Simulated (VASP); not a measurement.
Results of a VASP single-point calculation on BaO (strained rocksalt)

POSCAR

```
Ba O
 1.0000000000000000
    -0.0694658437000000    2.7579156915000000    2.7579156915000000
     2.7579156915000000   -0.0694658437000000    2.7579156915000000
     2.7579156915000000    2.7579156915000000   -0.0694658437000000
 Ba  O
   1   1
Cartesian
  0.0000000000000000  0.0000000000000000  0.0000000000000000
  2.7231827696500002  2.7231827696500002  2.7231827696500002
```

```
gap between bands v and c : 2.05 eV
least direct gap          : 2.05 eV
```

Band v is the last that the valence electrons fill when counted band by band, and c is the next. Levels in eV from the top of v:

```tsv
point	v−1	v	c	c+1
Γ	-0.28	-0.25	3.43	4.54
X	-0.12	0.00	2.05	5.86
K	-0.70	-0.13	3.54	6.43
L	-1.45	-1.45	4.96	7.24
W	-0.20	-0.17	4.55	4.67
```

Q: Which of these levels of theory gave these results?
A. PBE with spin–orbit coupling
B. PBEsol
C. PBE
D. PBE0
E. LDA
F. HSE06
G. r²SCAN

A: C.

The INCAR was:

```
ISIF = 2
PREC = Accurate
LASPH = .TRUE.
NSW = 0
LELF = .TRUE.
ENCUT = 520
SIGMA = 0.02
IBRION = -1
LREAL = .FALSE.
LCHARG = .TRUE.
GGA = PE
ISMEAR = -1
NBANDS = 15
LWAVE = .FALSE.
EDIFF = 1E-7
NELM = 120
```

The PBE single point behind this (2 atoms in its input) needed 44 s on one MPI rank of Intel Xeon Platinum 8488C. Launch command: `mpirun -np 1 vasp_std`. The host was shared with other jobs, which can slow a run.
